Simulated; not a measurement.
# CoGe2: what a guessed cell relaxes into

Where does this trial cell of CoGe2 go when cell and atoms are let free?

Method: DFT PBE, scalar-relativistic, plane waves, PAW.

### Step 1. Starting point

It takes space group P6/mmm (No. 191, hexagonal). The conventional cell has a = 4.095 Å, b = 4.095 Å, c = 2.953 Å, α = 90.00°, β = 90.00°, γ = 120.00°. Around Co (site symmetry 6/mmm) lie 12 Ge at 2.79 Å and 2 Co at 2.95 Å. Ge (site symmetry -6m2) is surrounded by 3 Ge at 2.36 Å.

Structure file:

```xyz
3
Lattice="4.0946 0.0000 0.0000 -2.0473 3.5461 0.0000 0.0000 0.0000 2.9530" Properties=species:S:1:pos:R:3 pbc="T T T"
Co    0.0000    0.0000    0.0000
Ge    0.0000    2.3640    1.4765
Ge    2.0473    1.1820    1.4765
```

A structure generator made this guess: species swapped into a database cell of DyHg2 (P6/mmm, No. 191), with Co on the Dy sites and Ge on the Hg sites. The dimensions are guesses.

### Step 2. A first look at the guess

Input file input.yaml:

```yaml
crystal:
  lattice:
    - [4.09463793, 0.0, 0.0]
    - [-2.04731897, 3.54606047, 0.0]
    - [0.0, 0.0, 2.9530367]
  atoms:
    - { symbol: Co, position: [0.0, 0.0, 0.0], spin: 3.0 }
    - { symbol: Ge, position: [0.33333333, 0.66666667, 0.5] }
    - { symbol: Ge, position: [0.66666667, 0.33333333, 0.5] }
basis:
  ecutwfc: 420
kpoints:
  mp_grid: { grid: [6, 6, 6] }
hamiltonian:
  xc: pbe
scf:
  occupations: { method: gaussian, width: 0.1 }
  lower_state_search: "off"
output:
  forces: true
  stress: true
  eigenvalues: true
  populations: true
magnetization:
  spin_polarized: true
```

The run is started by

```sh
$ dft run input.yaml --threads 1 --pin off --max-ram 2560MiB --backend cpu --events-out ev --progress --plain --runs-dir out
```

The program printed, cut to the lines that bear on the results:

```text
Warning: RAYON_NUM_THREADS=1 ignored (pool sized by the plan → 1); use --threads N
[...]
Pseudopotentials: kind: paw
Pseudopotential: Co, paw, valence charge 17, recommended cutoff 420 eV (normal), Co.paw
Pseudopotential: Ge, paw, valence charge 14, recommended cutoff 420 eV (normal), Ge.paw
Functional definition: PBE
[...]
Crystal: 3 atoms, lattice volume = 42.878 Å³
Basis set: ecut = 420 eV, 837 PW (Γ), exchange–correlation on 60×60×40 points (8 copies of the dense FFT grid, shifted against one another)
Bands: 29, of which v1, the nominal top of the filled ones, is band 23 counted from 1 (22 counted from 0)
Symmetry: 24 space group operations
Space group: P6/mmm (ITA 191), of the structure as read, at distance tolerance 3.5e-5 Å
Magnetic group: BNS 191.233 (UNI 1463), of the structure as read, at distance tolerance 3.5e-5 Å
k-points: 28 of 216
[...]
Starting moments: Σ|m| = 3 μB on 1 of 3 sites
[...]
SCF iter   1: F=—  HF=-13714.505258 eV  |F-HF|=—  |Δ(HF+E_count)|=         —  Δρ=2.16e-1 (↑4.57e-2 ↓2.16e-1)  dr2=1.28e1  dr2_m=6.41e0  M=0.954 μB ∫|m|=1.149 μB  β_m=0.30  ethr=3.10e-3  ⟨swp⟩=4.9  Hψ=5717  notcnv=0
[...]
spin-set hold released at iteration 3 (the charge has settled, or the pull on large starting moments outlasts its swing): the magnetisation degrees of freedom join the quasi-Newton model from the next iteration; the mixer history was flushed
[...]
SCF iter  14: F=-13713.967126 eV  HF=-13713.967126 eV  |F-HF|=1.56e-8  |Δ(HF+E_count)|=   2.02e-8  Δρ=5.34e-6 (↑3.82e-6 ↓5.34e-6)  dr2=2.27e-8  dr2_m=2.91e-9  M=1.029 μB ∫|m|=1.156 μB  ethr=2.59e-11  ⟨swp⟩=1.7  Hψ=4946  notcnv=0
[...]
SCF converged after 14 iterations
Magnetization: 1.0290 μB (23.0145 up, 21.9855 down)
Absolute magnetization: 1.1525 μB (∫|ρ↑−ρ↓|, with the PAW one-centre terms)
Spin contamination: 0.0450 ħ² per cell (⟨S²⟩ above its minimum at these occupations)
Per-site moments (μB) at R_I (Å): [(1.0394694374334215, 1.149742879944887), (0.014381866530967412, 0.9751666287934077), (0.014381866530967386, 0.9751666287934077)]
Free energy (F): -13713.967126 eV
[...]
E sigma→0 (E₀):  -13713.962123 eV
Entropy (-TS):   -0.010006 eV (-3.335 meV/atom)
Fermi energy:    15.165268 eV
[...]
--- Forces (eV/Å), atoms counted from 1 ---
  atom   1  Co    -0.00000000     0.00000000     0.00000000
  atom   2  Ge    -0.00000000     0.00000000     0.00000000
  atom   3  Ge     0.00000000    -0.00000000     0.00000000
[...]
--- Stress (GPa, compression-positive) ---
       20.549475      -0.000000       0.000000
       -0.000000      20.549475       0.000000
        0.000000       0.000000      -3.000885
  P = ⅓ Tr σ = 12.6994 GPa (126.994 kbar)
--- Band table (eV; the first three rows and the last of 56) ---
[...]
--- Löwdin populations: 3 sites ---
  site symbol       q [e]    m [muB]
     0     Co     16.4997     1.0202
     1     Ge     14.1467     0.0124
     2     Ge     14.1467     0.0124
  spilling = 0.004601 (of n_electrons = 45.000000)
```

Wall time 6.2 s (1 thread of Intel Xeon at 2.70GHz, shared host); peak memory 0.38 GiB.

Per atom:

| atom | moment in the atom's sphere (μB) | Löwdin electrons |
| --- | --- | --- |
| Co1 | 1.04 | 16.50 |
| Ge2 | 0.01 | 14.15 |
| Ge3 | 0.01 | 14.15 |

The Löwdin counts miss 0.21 of the 45 electrons, which the atomic orbitals do not span, so they are no charges.

The probe gives pressure 12.7 GPa, largest force 0.00 eV/Å, gap on this mesh none (metal). A cheap, loose relaxation comes first.

### Step 3. Rough relaxation on the coarse mesh

input.yaml: that of step 2 with these lines changed.

```diff
@@ -25 +25,6 @@
   spin_polarized: true
+relax:
+  adjacent_minimum: "off"
+  f_tol: 0.04
+  max_steps: 70
+  cell: { stress_tol: 0.4 }
```

The run is started by

```sh
$ dft run input.yaml --threads 1 --pin off --max-ram 2560MiB --backend cpu --events-out ev --progress --plain --runs-dir out
```

The program printed:

```text
Warning: RAYON_NUM_THREADS=1 ignored (pool sized by the plan → 1); use --threads N
Engine: dft, x86_64-unknown-linux-gnu
Pseudopotentials: kind: paw
Pseudopotential: Co, paw, valence charge 17, recommended cutoff 420 eV (normal), Co.paw
Pseudopotential: Ge, paw, valence charge 14, recommended cutoff 420 eV (normal), Ge.paw
Functional definition: PBE
  parameter kappa = 0.804
  parameter beta = 0.06672455060314922
  exchange = pbe_x(kappa = kappa, mu = beta*pi^2/3)
  correlation = pbe_c(beta = beta)
Crystal: 3 atoms, lattice volume = 42.878 Å³
Basis set: ecut = 420 eV, 837 PW (Γ), exchange–correlation on 60×60×40 points (8 copies of the dense FFT grid, shifted against one another)
Bands: 29, of which v1, the nominal top of the filled ones, is band 23 counted from 1 (22 counted from 0)
Symmetry: 24 space group operations
Space group: P6/mmm (ITA 191), of the structure as read, at distance tolerance 3.5e-5 Å
Magnetic group: BNS 191.233 (UNI 1463), of the structure as read, at distance tolerance 3.5e-5 Å
k-points: 28 of 216
Non-local potential: Co, projectors of the file, l = 0: 3, l = 1: 2, l = 2: 3, l = 3: 1
Non-local potential: Ge, projectors of the file, l = 0: 2, l = 1: 2, l = 2: 3, l = 3: 1
PAW form: soft (Blöchl's): semilocal exchange-correlation on the pseudo side does not see the compensation charge
PAW one-centre angular grid: Co, 590 points (default); XC on 64 Gauss nodes
PAW one-centre angular grid: Ge, 590 points (default); XC on 64 Gauss nodes
Initial density: superposition of atomic densities (chi_scale 0.1, normalization cell)
Starting moments: Σ|m| = 3 μB on 1 of 3 sites
Initial wavefunctions: pseudopotential atomic-orbital guess
Functional: x = pbe(κ = 0.804, μ = 0.2195149727645171), c = pbe(β = 0.06672455060314922)
SCF iter   1: F=—  HF=-13714.505258 eV  |F-HF|=—  |Δ(HF+E_count)|=         —  Δρ=2.16e-1 (↑4.57e-2 ↓2.16e-1)  dr2=1.28e1  dr2_m=6.41e0  M=0.954 μB ∫|m|=1.149 μB  β_m=0.30  ethr=3.10e-3  ⟨swp⟩=4.9  Hψ=5706  notcnv=0
preconditioner: auto → none  [metal: Δε(μ)=0.033 eV  Ē_g=19.663 eV  σ=0.100 eV  W_gap=0.18  n_scr=8 (ndim 8)  ℏωp=34.5 eV  f_vac=0.000  D(μ)=1.86/eV (n_scr^D=20)  sad-step TF]
SCF iter   2: F=—  HF=-13714.094138 eV  |F-HF|=—  |Δ(HF+E_count)|=   4.11e-1  Δρ=1.15e-1 (↑1.15e-1 ↓3.99e-2)  dr2=5.91e0  dr2_m=6.40e-1  M=2.254 μB ∫|m|=2.425 μB  β_m=0.30  ethr=3.10e-3  ⟨swp⟩=2.9  Hψ=3777  notcnv=0  defer=81
SCF iter   3: F=—  HF=-13713.547058 eV  |F-HF|=—  |Δ(HF+E_count)|=   5.47e-1  Δρ=7.98e-2 (↑7.98e-2 ↓6.91e-2)  dr2=7.26e-2  dr2_m=2.15e0  M=1.630 μB ∫|m|=1.936 μB  β_m=0.30  ethr=3.10e-3  ⟨swp⟩=2.1  Hψ=2649  notcnv=0  defer=76
Mixer restart at iter 3: flushing history
spin-set hold released at iteration 3 (the charge has settled, or the pull on large starting moments outlasts its swing): the magnetisation degrees of freedom join the quasi-Newton model from the next iteration; the mixer history was flushed
SCF iter   4: F=—  HF=-13713.692240 eV  |F-HF|=—  |Δ(HF+E_count)|=   1.45e-1  Δρ=7.23e-2 (↑6.00e-2 ↓7.23e-2)  dr2=1.54e-1  dr2_m=1.71e0  M=1.430 μB ∫|m|=1.756 μB  β_m=0.65  ethr=1.61e-4  ⟨swp⟩=2.0  Hψ=3161  notcnv=0  defer=77
SCF iter   5: F=—  HF=-13717.464085 eV  |F-HF|=—  |Δ(HF+E_count)|=    3.77e0  Δρ=2.11e-1 (↑1.55e-1 ↓2.11e-1)  dr2=4.81e1  dr2_m=3.37e-1  M=1.982 μB ∫|m|=2.221 μB  β_m=0.14  ethr=1.61e-4  ⟨swp⟩=3.6  Hψ=3818  notcnv=0  defer=77  recentre
SCF iter   6: F=—  HF=-13713.878145 eV  |F-HF|=—  |Δ(HF+E_count)|=    3.59e0  Δρ=3.99e-2 (↑3.99e-2 ↓2.49e-2)  dr2=5.70e-2  dr2_m=4.10e-1  M=1.358 μB ∫|m|=1.657 μB  β_m=0.32  ethr=1.61e-4  ⟨swp⟩=3.1  Hψ=4098  notcnv=0  defer=72
SCF iter   7: F=—  HF=-13713.958654 eV  |F-HF|=—  |Δ(HF+E_count)|=   8.05e-2  Δρ=1.08e-2 (↑1.08e-2 ↓5.21e-3)  dr2=1.42e-2  dr2_m=2.46e-2  M=1.135 μB ∫|m|=1.354 μB  β_m=0.66  ethr=1.27e-4  ⟨swp⟩=2.1  Hψ=2577  notcnv=0  defer=77
SCF iter   8: F=—  HF=-13713.965075 eV  |F-HF|=—  |Δ(HF+E_count)|=   6.42e-3  Δρ=5.63e-3 (↑2.75e-3 ↓5.63e-3)  dr2=2.87e-3  dr2_m=6.76e-3  M=1.058 μB ∫|m|=1.235 μB  β_m=0.83  ethr=3.16e-5  ⟨swp⟩=1.7  Hψ=1785  notcnv=0  defer=77
SCF iter   9: F=—  HF=-13713.967205 eV  |F-HF|=—  |Δ(HF+E_count)|=   2.13e-3  Δρ=1.31e-3 (↑9.23e-4 ↓1.31e-3)  dr2=1.58e-3  dr2_m=3.45e-5  M=1.024 μB ∫|m|=1.158 μB  β_m=0.82  ethr=6.37e-6  ⟨swp⟩=2.4  Hψ=2373  notcnv=0  defer=77
SCF iter  10: F=—  HF=-13713.967126 eV  |F-HF|=—  |Δ(HF+E_count)|=   7.85e-5  Δρ=3.11e-4 (↑1.78e-4 ↓3.11e-4)  dr2=6.23e-5  dr2_m=5.19e-6  M=1.028 μB ∫|m|=1.158 μB  β_m=0.74  ethr=3.52e-6  ⟨swp⟩=2.1  Hψ=2526  notcnv=0  defer=77
SCF iter  11: F=—  HF=-13713.967125 eV  |F-HF|=—  |Δ(HF+E_count)|=   1.56e-6  Δρ=7.98e-5 (↑7.98e-5 ↓3.80e-5)  dr2=1.44e-6  dr2_m=8.61e-7  M=1.030 μB ∫|m|=1.158 μB  β_m=0.73  ethr=1.38e-7  ⟨swp⟩=2.0  Hψ=2402  notcnv=0  defer=77
SCF iter  12: F=—  HF=-13713.967126 eV  |F-HF|=—  |Δ(HF+E_count)|=   1.08e-6  Δρ=3.67e-5 (↑3.67e-5 ↓2.71e-5)  dr2=1.33e-6  dr2_m=9.34e-8  M=1.030 μB ∫|m|=1.157 μB  β_m=0.76  ethr=3.19e-9  ⟨swp⟩=2.0  Hψ=2596  notcnv=0  defer=77
iter 13 did not close the SCF: its close was put off for a magnetic moment that had not settled (scf_convergence_deferred on its scf_iter line)
SCF iter  13: F=-13713.967126 eV  HF=-13713.967126 eV  |F-HF|=9.09e-9  |Δ(HF+E_count)|=   2.49e-7  Δρ=1.14e-5 (↑3.56e-6 ↓1.14e-5)  dr2=1.16e-8  dr2_m=1.85e-8  M=1.029 μB ∫|m|=1.156 μB  β_m=0.88  ethr=2.22e-10  ⟨swp⟩=7.2  Hψ=6619  notcnv=0
SCF iter  14: F=-13713.967126 eV  HF=-13713.967126 eV  |F-HF|=1.56e-8  |Δ(HF+E_count)|=   2.00e-8  Δρ=5.34e-6 (↑3.82e-6 ↓5.34e-6)  dr2=2.27e-8  dr2_m=2.91e-9  M=1.029 μB ∫|m|=1.156 μB  ethr=2.58e-11  ⟨swp⟩=1.7  Hψ=4946  notcnv=0
SCF 1 converged in 14 iterations: F = -13713.967126 eV  dr2 = 2.27e-8
relax step   1: F+E_penalty+E_count = -13713.96712607 eV  Δ(F+E_penalty+E_count) = +0.000e0 eV  max|allowed force component| = 7.401e-17 eV/Å  Δτ_max = 0.0000 Å  P = +12.699 GPa  Ω = 42.878 Å³  (14 SCF iters, dr2 threshold 1.00e-7 eV, accepted)
[... from here on, the SCF cycles and remarks between the steps are left out ...]
relax step   2: F+E_penalty+E_count = -13714.38601408 eV  Δ(F+E_penalty+E_count) = -4.189e-1 eV  max|allowed force component| = 9.252e-17 eV/Å  Δτ_max = 0.0000 Å  P = +4.680 GPa  Ω = 44.575 Å³  energy of the carried Pulay correction = -8.190e-4 eV  (12 SCF iters, dr2 threshold 3.00e-7 eV, accepted)
relax step   3: F+E_penalty+E_count = -13714.60184899 eV  Δ(F+E_penalty+E_count) = -2.158e-1 eV  max|allowed force component| = 1.727e-16 eV/Å  Δτ_max = 0.0000 Å  P = +4.414 GPa  Ω = 44.790 Å³  energy of the carried Pulay correction = -9.380e-4 eV  (19 SCF iters, dr2 threshold 3.00e-7 eV, accepted)
relax step   4: F+E_penalty+E_count = -13714.62651194 eV  Δ(F+E_penalty+E_count) = -2.466e-2 eV  max|allowed force component| = 2.837e-16 eV/Å  Δτ_max = 0.0000 Å  P = -3.405 GPa  Ω = 47.719 Å³  energy of the carried Pulay correction = -2.250e-3 eV  (11 SCF iters, dr2 threshold 3.00e-7 eV, accepted)
relax step   5: F+E_penalty+E_count = -13714.65283521 eV  Δ(F+E_penalty+E_count) = -2.632e-2 eV  max|allowed force component| = 3.331e-16 eV/Å  Δτ_max = 0.0000 Å  P = +0.055 GPa  Ω = 46.297 Å³  energy of the carried Pulay correction = -1.626e-3 eV  (11 SCF iters, dr2 threshold 3.00e-7 eV, accepted)
relax step   6: F+E_penalty+E_count = -13714.67362895 eV  Δ(F+E_penalty+E_count) = -2.079e-2 eV  max|allowed force component| = 2.961e-16 eV/Å  Δτ_max = 0.0000 Å  P = +1.038 GPa  Ω = 46.297 Å³  stress off target by 1.32e0 GPa  SCF on the basis re-selected at this cell (its energy is not comparable with the rows above)  (10 SCF iters)
relax step   7: F+E_penalty+E_count = -13714.67534391 eV  Δ(F+E_penalty+E_count) = -1.715e-3 eV  max|allowed force component| = 1.110e-16 eV/Å  Δτ_max = 0.0000 Å  P = +0.201 GPa  Ω = 46.700 Å³  energy of the carried Pulay correction = -1.700e-4 eV  (8 SCF iters, dr2 threshold 3.00e-7 eV, accepted)
relax step   8: F+E_penalty+E_count = -13714.67549466 eV  Δ(F+E_penalty+E_count) = -1.507e-4 eV  max|allowed force component| = 2.467e-16 eV/Å  Δτ_max = 0.0000 Å  P = +0.193 GPa  Ω = 46.700 Å³  stress off target by 2.26e-1 GPa  SCF on the basis re-selected at this cell (its energy is not comparable with the rows above)  (5 SCF iters)
basis re-selected at this cell: Δ(F+E_penalty+E_count) = -1.507e-4 eV, ΔP = -0.007 GPa vs the last step (what re-selecting the basis moved, of the pressure what is left beyond the Pulay correction that the steps carried, after the strain that the cell walked since its last selection, with what the two solves' SCF thresholds leave and, on support functions, any second-order correction that the steps lacked; it is no measure of the basis error at this ecutwfc). This SCF's stress stands 2.26e-1 GPa from its target on what of the cell is left free (relax.cell.stress_tol is 4.00e-1 GPa) and its largest allowed force component is 2.47e-16 eV/Å (relax.f_tol is 4.00e-2 eV/Å): within both
SCF converged after 5 iterations
Magnetization: 1.5790 μB (23.2895 up, 21.7105 down)
Absolute magnetization: 1.7114 μB (∫|ρ↑−ρ↓|, with the PAW one-centre terms)
Spin contamination: 0.0629 ħ² per cell (⟨S²⟩ above its minimum at these occupations)
Per-site moments (μB) at R_I (Å): [(1.5321527732187386, 1.0834880793533899), (0.03208963166467924, 1.0790831078732486), (0.03208963166467922, 1.0790831078732486)]
Free energy (F): -13714.675495 eV
Harris-Foulkes:  -13714.675495 eV  (|F-HF|=4.00e-10)
Internal energy: -13714.665330 eV  (E = F + TS)
E sigma→0 (E₀):  -13714.670413 eV
Entropy (-TS):   -0.010164 eV (-3.388 meV/atom)
Fermi energy:    13.677728 eV
--- Per-component energies (eV) ---
  E_band       = -486.421270
  E_kinetic    = 672.991735
  E_local      = -7354.953065  (includes V_loc(G=0)·N_el)
  E_nonlocal   = 1297.917985
  E_hartree    = 3173.245184
  E_xc         = -308.646682
  E_vxc        = -332.272687  (∫ρ·V_xc dr)
  E_paw        = -5556.612264  (= ΣΔE_a)
  E_vpaw       = -1116.598884  (= ΣTr[D̂ρ^β])
  E_aug_tail   = 0.000613  (compensation charges beyond the density's cutoff)
  E_ewald      = -5638.608837
  E_smearing   = -0.010164  (= −TS)
  E_closure    = -0.000000  (closes the sum)
  Σ components = -13714.675495   (vs F -13714.675495, Δ=0.00e0)
--- Forces (eV/Å), atoms counted from 1 ---
  atom   1  Co    -0.00000000     0.00000000     0.00000000
  atom   2  Ge    -0.00000000     0.00000000     0.00000000
  atom   3  Ge     0.00000000    -0.00000000     0.00000000
  max |Σ_I F_I| component: 3.70e-17 eV/Å
--- Stress (GPa, compression-positive) ---
        0.225910      -0.000000       0.000000
       -0.000000       0.225910       0.000000
        0.000000       0.000000       0.127930
  P = ⅓ Tr σ = 0.1932 GPa (1.932 kbar)
--- Band table (eV; the first three rows and the last of 56) ---
  k-point 0 ↑: bands = ["-81.9795", "-45.4501", "-45.1782", "-45.1782", "-11.3727", "-11.2688", "-11.2291", "-11.2291", "-11.1489", "-11.1489", "-11.1413", "-11.1413", "-11.0835", "-11.0835", "0.1223", "7.4380", "8.9530", "8.9530", "10.3847", "11.9973", "11.9973", "12.5659", "12.5659", "13.2509", "13.2509", "15.0828", "20.6911", "24.9310", "26.2314"]
[... 3 lines left out ...]
--- Relaxed structure (6 steps of the walk, 6 accepted, 2 SCFs on fresh bases) ---
  F+E_penalty+E_count = -13714.67549466 eV   max|allowed force component| = 2.467e-16 eV/Å   (the final SCF, on the basis selected at the relaxed cell)
  cell:  # Å, volume = 46.6997 Å³
    - [4.530973984062532, 3.1943715848575818e-9, 0.0]
    - [-2.265486994797673, 3.9239385724873554, 0.0]
    - [0.0, 0.0, 2.62663776812943]
  atoms:
    - { symbol: Co, position: [-1.2825748601542494e-34, -4.2242525827818015e-35, 0.0] }
    - { symbol: Ge, position: [0.33333333333333326, 0.6666666666666665, 0.49999999999999994] }
    - { symbol: Ge, position: [0.6666666666666665, 0.3333333333333332, 0.49999999999999994] }
--- Löwdin populations: 3 sites ---
  site symbol       q [e]    m [muB]
     0     Co     16.4491     1.5138
     1     Ge     14.1774     0.0456
     2     Ge     14.1774     0.0456
  spilling = 0.004356 (of n_electrons = 45.000000)
```

Run time: 40 s. Hardware: 1 thread of Intel Xeon at 2.70GHz, shared host; peak memory 0.41 GiB.

Step by step:

| step | energy from step 1 (eV/cell) | largest force component (eV/Å) | pressure (GPa) | volume (Å³) |
| --- | --- | --- | --- | --- |
| 1 | 0.0000 | 0.0000 | 12.70 | 42.88 |
| 2 | -0.4189 | 0.0000 | 4.68 | 44.57 |
| 3 | -0.6347 | 0.0000 | 4.41 | 44.79 |
| 4 | -0.6594 | 0.0000 | -3.41 | 47.72 |
| 5 | -0.6857 | 0.0000 | 0.06 | 46.30 |
| 6 | -0.7065 | 0.0000 | 1.04 | 46.30 |
| 7 | -0.7082 | 0.0000 | 0.20 | 46.70 |
| 8 | -0.7084 | 0.0000 | 0.19 | 46.70 |

Step 1 is the start. Steps 6, 8 each repeat the geometry before them on a plane-wave basis chosen anew, so the energy can jump there without any move.

|  | before | after | change |
| --- | --- | --- | --- |
| a (Å) | 4.095 | 4.531 | +10.7 % |
| b (Å) | 4.095 | 4.531 | +10.7 % |
| c (Å) | 2.953 | 2.627 | -11.1 % |
| volume (Å³/atom) | 14.29 | 15.57 | +8.9 % |
| shortest distance (Å) | 2.364 | 2.616 | +10.7 % |
| space group (0.01 Å) | P6/mmm | P6/mmm | same |

The run keeps the 24 symmetry operations of the start, so it could not have lowered the symmetry.

Per atom:

| atom | moment in the atom's sphere (μB) | Löwdin electrons |
| --- | --- | --- |
| Co1 | 1.53 | 16.45 |
| Ge2 | 0.03 | 14.18 |
| Ge3 | 0.03 | 14.18 |

The Löwdin counts miss 0.20 of the 45 electrons, which the atomic orbitals do not span, so they are no charges.

[end of part 1 of 2]
